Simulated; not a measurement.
TiSe: equation of state with PBE

The system is TiSe.

```xyz
2
Lattice="3.2036 0.0000 0.0000 0.0000 3.2036 0.0000 0.0000 0.0000 3.2036" Properties=species:S:1:pos:R:3 pbc="T T T"
Ti    0.0000    0.0000    0.0000
Se    1.6018    1.6018    1.6018
```

The cell was built by a generator and needn't be a form met in nature.

* Program: an electronic-structure code
* Task: equation of state
* Functional: PBE
* Potentials or basis: built-in PAW
* Cutoff: 420 eV
* Density cutoff: 1680 eV
* k mesh: 8 × 8 × 8
* Occupations: fermi-dirac, width 0.05 eV
* Spin: no spin polarisation

```
Equilibrium volume                      : 16.43 Å³/atom
Bulk modulus                            : 116 GPa
Pressure derivative of the bulk modulus : 4.3
```

Energy against volume, from the lowest point:
| volume (Å³/atom) | energy (meV/atom) |
| --- | --- |
| 15.453 | 23.58 |
| 15.782 | 10.02 |
| 16.110 | 2.36 |
| 16.439 | 0.00 |
| 16.768 | 2.41 |
| 17.097 | 9.10 |
| 17.426 | 19.66 |

All runs of the series together: 15 s on 2 threads of Intel(R) Xeon(R) Processor @ 2.50GHz (Skylake/Cascade Lake), on a shared host.
